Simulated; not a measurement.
**CuF2, rutile type: one geometry, two states**

Aim: solve CuF2, rutile type (a known structure type filled with other elements, at an estimated volume) from each of its saved states, at one geometry and mesh, and see which is lowest and how they differ.

Method: DFT, r2SCAN, plane waves, PAW.

**1. The structure**

Symmetry: P4_2/mnm, No. 136, tetragonal system. Conventional cell: a = 4.778 Å, b = 4.778 Å, c = 3.141 Å, α = 90.00°, β = 90.00°, γ = 90.00°. Cu (site symmetry mmm) is surrounded by 6 F at 2.05 Å. Around F (site symmetry m2m) lie 3 Cu at 2.05 Å.

The coordinates stand in the input below.

The states: A, Cu1 up, Cu2 up (collinear spin); B, Cu1 up, Cu2 down (collinear spin). Each run reads its own saved solution as saved_state.

**2. State A: the run**

The input, input.yaml:

```yaml
crystal:
  lattice:
    - [4.77774436, 0.0, 0.0]
    - [0.0, 4.77774436, 0.0]
    - [0.0, 0.0, 3.14065827]
  atoms:
    - { symbol: Cu, position: [0.0, 0.0, 0.0], spin: 1.0 }
    - { symbol: Cu, position: [0.5, 0.5, 0.5], spin: 1.0 }
    - { symbol: F, position: [0.304, 0.304, 0.0] }
    - { symbol: F, position: [0.696, 0.696, 0.0] }
    - { symbol: F, position: [0.804, 0.196, 0.5] }
    - { symbol: F, position: [0.196, 0.804, 0.5] }
kpoints:
  mp_grid: { grid: [5, 5, 8], shift: [0, 0, 0] }
  band_path:
    path:
      - [0.0, 0.0, 0.0]
      - [0.0, 0.5, 0.0]
      - [0.5, 0.5, 0.0]
      - [0.0, 0.0, 0.0]
      - [0.0, 0.0, 0.5]
      - [0.0, 0.5, 0.5]
      - [0.5, 0.5, 0.5]
      - [0.0, 0.0, 0.5]
      - [0.0, 0.5, 0.0]
      - [0.0, 0.5, 0.5]
      - [0.5, 0.5, 0.0]
    npoints: 6
magnetization:
  spin_polarized: true
scf:
  occupations: { method: fermi_dirac }
  lower_state_search: "off"
  max_iter: 200
hamiltonian:
  pseudopotentials: { kind: paw }
  xc: r2scan
basis:
  ecutwfc: 500
  fft_grid_basis: typed
output:
  forces: true
  stress: true
  eigenvalues: true
  bader: true
  populations: true
  elf: true
  write_potential: true
  volumetric_format: npy
  dos:
    e_range: [-12, 8]
    de: 0.05
    projected: { site_lists: { Cu: [Cu], F: [F] } }
checkpoint:
  read: saved_state
```

Launch:

```console
$ dft run input.yaml --threads 1 --pin off --max-ram 2560MiB --backend cpu --events-out ev --progress --plain --runs-dir out
```

Standard output, shortened:

```text
Warning: RAYON_NUM_THREADS=1 ignored (pool sized by the plan → 1); use --threads N
[...]
Pseudopotentials: kind: paw
Pseudopotential: Cu, paw, valence charge 19, recommended cutoff 500 eV (meta_gga), Cu.paw
Pseudopotential: F, paw, valence charge 7, recommended cutoff 500 eV (meta_gga), F.paw
Functional definition: r2SCAN
[...]
Crystal: 6 atoms, lattice volume = 71.691 Å³
Basis set: ecut = 500 eV, 1851 PW (Γ), exchange–correlation on 144×144×96 points (64 copies of the dense FFT grid, shifted against one another)
Bands: 41, of which v1, the nominal top of the filled ones, is band 33 counted from 1 (32 counted from 0)
Symmetry: 16 space group operations
Space group: P42/mnm (ITA 136), of the structure as read, at distance tolerance 4.2e-5 Å
Magnetic group: BNS 136.495 (UNI 1155), of the structure as read, at distance tolerance 4.2e-5 Å
k-points: 30 of 200
[...]
Starting moments: Σ|m| = 2 μB on 2 of 6 sites; this step starts from the density that it was given
[...]
SCF iter   1: F=-16500.465278 eV  HF=-16500.186963 eV  |F-HF|=2.78e-1  |Δ(HF+E_count)|=         —  Δρ=1.19e-2 (↑7.37e-3 ↓1.19e-2)  dr2=1.35e-2  dr2_τ=6.35e-3  dr2_m=1.12e-2  M=2.000 μB ∫|m|=2.120 μB  β_m=1.00  ethr=2.03e-5  ⟨swp⟩=2.0  Hψ=13064  notcnv=0
[...]
spin-set hold released at iteration 6 (settled: charge residual and site-moment steps within their bounds): the magnetisation degrees of freedom join the quasi-Newton model from the next iteration; the mixer history was flushed
[...]
Free energy (F): -16500.476722 eV
[...]
E sigma→0 (E₀):  -16500.429978 eV
Entropy (-TS):   -0.093489 eV (-15.582 meV/atom)
Fermi energy:    5.727973 eV
[...]
--- Forces (eV/Å), atoms counted from 1 ---
  atom   1  Cu     0.00000000    -0.00000000    -0.00000000
  atom   2  Cu    -0.00000000    -0.00000000    -0.00000000
  atom   3  F      0.11218438     0.11218438     0.00000000
  atom   4  F     -0.11218438    -0.11218438    -0.00000000
  atom   5  F      0.11218438    -0.11218438     0.00000000
  atom   6  F     -0.11218438     0.11218438    -0.00000000
[...]
--- Stress (GPa, compression-positive) ---
       -6.435124       0.000000      -0.000000
        0.000000      -6.435124       0.000000
       -0.000000       0.000000      -8.167008
  P = ⅓ Tr σ = -7.0124 GPa (-70.124 kbar)
--- Band table (eV; the first three rows and the last of 60) ---
[...]
--- Löwdin populations: 6 sites ---
  site symbol       q [e]    m [muB]
     0     Cu     17.6018     0.7230
     1     Cu     17.6018     0.7230
     2      F      7.6309     0.1348
     3      F      7.6309     0.1348
     4      F      7.6309     0.1348
     5      F      7.6309     0.1348
  spilling = 0.004129 (of n_electrons = 66.000000)
--- Bader charges: 6 sites ---
  site symbol  charge [e]  shift [e]    m [muB]
     0     Cu      1.4136     0.0037     0.7725
     1     Cu      1.4136     0.0037     0.7725
     2      F     -0.7068     0.0019     0.1138
     3      F     -0.7068     0.0019     0.1138
     4      F     -0.7068     0.0019     0.1138
     5      F     -0.7068     0.0019     0.1138
  estimated error of the sums over rays = 1.6e-4 e
```

Run time: 78 s. Hardware: 1 thread of an x86-64 CPU, shared host; peak memory 0.66 GiB.

**3. State A: levels and charges**

States per cell by energy window, from dos.tsv and pdos.tsv (tetrahedra; eV from the Fermi level):

| from | to | total | up | down | Cu d | F p |
| --- | --- | --- | --- | --- | --- | --- |
| -8.0 | -7.0 | 0.40 | 0.35 | 0.05 | 0.05 | 0.31 |
| -7.0 | -6.0 | 4.64 | 2.88 | 1.76 | 0.65 | 3.65 |
| -6.0 | -5.0 | 8.05 | 4.30 | 3.76 | 1.51 | 6.38 |
| -5.0 | -4.0 | 6.69 | 2.77 | 3.92 | 0.93 | 5.68 |
| -4.0 | -3.0 | 4.21 | 1.69 | 2.52 | 0.38 | 3.82 |
| -3.0 | -2.0 | 10.36 | 7.07 | 3.27 | 9.07 | 1.16 |
| -2.0 | -1.0 | 5.63 | 2.91 | 2.72 | 4.06 | 1.50 |
| -1.0 | 0.0 | 1.86 | 0.01 | 1.85 | 1.58 | 0.22 |
| 0.0 | 1.0 | 2.15 | 0.00 | 2.15 | 1.59 | 0.54 |
| 1.0 | 2.0 | 0.00 | 0.00 | 0.00 | 0.00 | 0.00 |
| 2.0 | 3.0 | 0.00 | 0.00 | 0.00 | 0.00 | 0.00 |
| 3.0 | 4.0 | 0.07 | 0.04 | 0.03 | 0.00 | 0.00 |
| 4.0 | 5.0 | 0.28 | 0.15 | 0.12 | 0.00 | 0.02 |

By element, from the tables in the log (a charge is positive for electrons lost): Löwdin charges also hold the electrons that the projection spills.

| element | atoms | Bader charge (e) | Bader volume (Å³) | Löwdin charge (e) | Bader moment, size (μB) |
| --- | --- | --- | --- | --- | --- |
| Cu | 2 | +1.41 | 9.3 | +1.40 | 0.77 |
| F | 4 | -0.71 | 13.3 | -0.63 | 0.11 |

Löwdin charges rest on a small set of atomic orbitals that misses 0.4 % of the electrons, so they need not add up to the cell's charge and can differ from Bader's even in sign.

The main site moments: Cu1 up, Cu2 up.

**4. Run from state B**

input.yaml: that of step 2 with these lines changed.

```diff
@@ -7,3 +7,3 @@
     - { symbol: Cu, position: [0.0, 0.0, 0.0], spin: 1.0 }
-    - { symbol: Cu, position: [0.5, 0.5, 0.5], spin: 1.0 }
+    - { symbol: Cu, position: [0.5, 0.5, 0.5], spin: -1.0 }
     - { symbol: F, position: [0.304, 0.304, 0.0] }
@@ -14,16 +14,2 @@
   mp_grid: { grid: [5, 5, 8], shift: [0, 0, 0] }
-  band_path:
-    path:
-      - [0.0, 0.0, 0.0]
-      - [0.0, 0.5, 0.0]
-      - [0.5, 0.5, 0.0]
-      - [0.0, 0.0, 0.0]
-      - [0.0, 0.0, 0.5]
-      - [0.0, 0.5, 0.5]
-      - [0.5, 0.5, 0.5]
-      - [0.0, 0.0, 0.5]
-      - [0.0, 0.5, 0.0]
-      - [0.0, 0.5, 0.5]
-      - [0.5, 0.5, 0.0]
-    npoints: 6
 magnetization:
```

Launch:

```console
$ dft run input.yaml --threads 1 --pin off --max-ram 2560MiB --backend cpu --events-out ev --progress --plain --runs-dir out
```

Standard output, shortened:

```text
Warning: RAYON_NUM_THREADS=1 ignored (pool sized by the plan → 1); use --threads N
[...]
[... 4 set-up lines as earlier in the session ...]
[...]
Crystal: 6 atoms, lattice volume = 71.691 Å³
Basis set: ecut = 500 eV, 1851 PW (Γ), exchange–correlation on 144×144×96 points (64 copies of the dense FFT grid, shifted against one another)
Bands: 41, of which v1, the nominal top of the filled ones, is band 33 counted from 1 (32 counted from 0)
Symmetry: 8 space group operations
Space group: Cmmm (ITA 65), of the structure as read, at distance tolerance 4.2e-5 Å
Magnetic group: BNS 136.498 (UNI 1158), of the structure as read, at distance tolerance 4.2e-5 Å
k-points: 45 of 200
[...]
  atom   6  F      0.51473355    -0.51473355    -0.00000000
[...]
--- Stress (GPa, compression-positive) ---
       -9.643019       0.000984      -0.000000
        0.000984      -9.643019      -0.000000
       -0.000000      -0.000000      -0.661049
  P = ⅓ Tr σ = -6.6490 GPa (-66.490 kbar)
--- Band table (eV; the first three rows and the last of 90) ---
[...]
--- Löwdin populations: 6 sites ---
  site symbol       q [e]    m [muB]
     0     Cu     17.5740     0.7100
     1     Cu     17.5739    -0.7100
     2      F      7.6427     0.0211
     3      F      7.6427     0.0211
     4      F      7.6427    -0.0211
     5      F      7.6427    -0.0211
  spilling = 0.004263 (of n_electrons = 66.000000)
--- Bader charges: 6 sites ---
  site symbol  charge [e]  shift [e]    m [muB]
     0     Cu      1.4361     0.0037     0.7446
     1     Cu      1.4361     0.0037    -0.7446
     2      F     -0.7181     0.0019     0.0205
     3      F     -0.7181     0.0019     0.0205
     4      F     -0.7180     0.0019    -0.0205
     5      F     -0.7181     0.0019    -0.0205
  estimated error of the sums over rays = 2.0e-4 e
```

Wall time 96 s (1 thread of an x86-64 CPU, shared host); peak memory 0.7 GiB.

**5. State B: levels and charges**

Counts of states in windows (eV from the Fermi level; tetrahedra), total and projected:

| from | to | total | up | down | Cu d | F p |
| --- | --- | --- | --- | --- | --- | --- |
| -8.0 | -7.0 | 0.23 | 0.12 | 0.12 | 0.03 | 0.18 |
| -7.0 | -6.0 | 4.20 | 2.10 | 2.10 | 0.69 | 3.18 |
| -6.0 | -5.0 | 7.78 | 3.89 | 3.89 | 1.62 | 5.98 |
| -5.0 | -4.0 | 7.40 | 3.70 | 3.70 | 1.21 | 6.10 |
| -4.0 | -3.0 | 4.43 | 2.22 | 2.22 | 0.62 | 3.79 |
| -3.0 | -2.0 | 11.43 | 5.72 | 5.72 | 8.96 | 2.35 |
| -2.0 | -1.0 | 3.92 | 1.96 | 1.96 | 3.26 | 0.59 |
| -1.0 | 0.0 | 2.60 | 1.30 | 1.30 | 1.89 | 0.67 |
| 0.0 | 1.0 | 1.99 | 1.00 | 1.00 | 1.54 | 0.41 |
| 1.0 | 2.0 | 0.00 | 0.00 | 0.00 | 0.00 | 0.00 |
| 2.0 | 3.0 | 0.00 | 0.00 | 0.00 | 0.00 | 0.00 |
| 3.0 | 4.0 | 0.06 | 0.03 | 0.03 | 0.00 | 0.00 |
| 4.0 | 5.0 | 0.26 | 0.13 | 0.13 | 0.00 | 0.02 |

Gathered by element (positive charge: electrons given up): Löwdin charges also hold the electrons that the projection spills.

| element | atoms | Bader charge (e) | Bader volume (Å³) | Löwdin charge (e) | Bader moment, size (μB) |
| --- | --- | --- | --- | --- | --- |
| Cu | 2 | +1.44 | 9.2 | +1.43 | 0.74 |
| F | 4 | -0.72 | 13.3 | -0.64 | 0.02 |

The Löwdin projection spills 0.4 % of the electrons and depends on the orbitals chosen; where it disagrees with Bader's partition, neither is an observable.

The main site moments: Cu1 up, Cu2 down.

**6. The states side by side**

| state | free energy (meV/atom) | largest site moment (μB) | size of the net moment (μB/cell) | gap (eV) | pressure (GPa) | largest force (eV/Å) | SCF cycles |
| --- | --- | --- | --- | --- | --- | --- | --- |
| A | 0.0 | 0.77 | 2.00 | half-metal | -7.0 | 0.16 | 9 |
| B | 28.7 | 0.74 | 0.00 | metal | -6.6 | 0.73 | 15 |

**Reading.** State A wins by 28.7 meV per atom over B. They differ in kind: A is a half-metal, B is a metal. Every run converged, so convergence alone does not show that a state is the lowest.

Keep in mind: a 3d oxide or halide that comes out metallic without a U or exact exchange, which may be an insulator in nature.
